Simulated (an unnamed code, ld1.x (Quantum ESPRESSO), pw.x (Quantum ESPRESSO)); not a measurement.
**Equation-of-state test of one PAW potential (P)**

ld1.x (Quantum ESPRESSO) 7.5 input, shortened:

```
&input
   title='P', zed=15., rel=1, dft='PBE', iswitch=3,
   config='[Ne] 3s2 3p3 3d-2'
 /
 &inputp
   pseudotype=3, lpaw=.true., tm=.true., lloc=-1, rcloc=1.50,
   nlcc=.false.,
   which_augfun='PSQ', rmatch_augfun=1.45
 /
5
3S  1  0   2.00   0.00  1.35  1.60  0.0
3S  1  0   0.00   2.45  1.35  1.60  0.0
3P  2  1   3.00   0.00  1.75  1.95  0.0
3P  2  1   0.00   4.45  1.75  1.95  0.0
3D  3  2  -2.00   0.25  1.80  2.00  0.0
 &test
   configts(1)='3s2 3p3'
 /
```

Atomic tests: cutoffs needed: 15 Ry and 21 Ry (the cutoffs (Ry, on a coarse ladder) from which the occupation-weighted sum of valence levels, in a spherical-Bessel basis at the reference potential, stays within 10 and 1 mRy of its value at 400 Ry); ghost test: no extra level below or beside the all-electron valence levels (s, p, d, f tested) (spherical-Bessel basis up to 400 Ry, 20 bohr box); largest excitation error: -31 meV (all-electron minus pseudo) for 3s2 3p0, out of 7 test configurations.

Crystal test: sc P in pw.x 7.5, no spin, 13³ k-points, Fermi–Dirac smearing 0.01 Ry, cutoffs 40/400 Ry. The reference is all-electron LAPW (unnamed code) with the same functional, mesh and smearing; V0 and B0 come from Birch–Murnaghan fits to the pressures at five volumes. Errors are pseudo minus all-electron; Δ is the rms difference of the E(V) curves that follow from these fits, minima aligned, over ±6 % about the mean V0. Mesh and smearing are coarse, so the numbers serve the comparison and aren't converged zero-temperature values; the lattice is a test structure that the element need not adopt.

All-electron: a0 = 2.447 Å (V0 = 14.66 Å³/atom), B0 = 113.3 GPa.

Question: How far does the potential miss the all-electron equation of state?

Answer: mean pressure error (GPa): +0.26; a0 (Å): 2.449; a0 error (%): +0.07; B0 error (%): -0.3; Δ (meV/atom): 0.8.

```csv
V (Å³/atom),P all-electron (GPa),P pseudo (GPa)
13.890,7.01,7.33
14.255,3.42,3.69
14.621,0.27,0.52
14.987,-2.41,-2.18
15.352,-4.62,-4.41
```

Question: At the middle volume, how do free energy and pressure move when the wave cutoff is lowered (ecutrho held at 400 Ry)?

Answer:

```csv
cutoff (Ry),shift of F (meV/atom),shift of P (GPa)
18,+23.0,-0.66
24,+7.4,-0.11
32,+1.5,-0.06
```

The run at the middle volume (84 k-points, 7 iterations) took about 3.7 s on one core of a shared host (Neoverse-V2, 96 threads, 742 GiB, load 62).
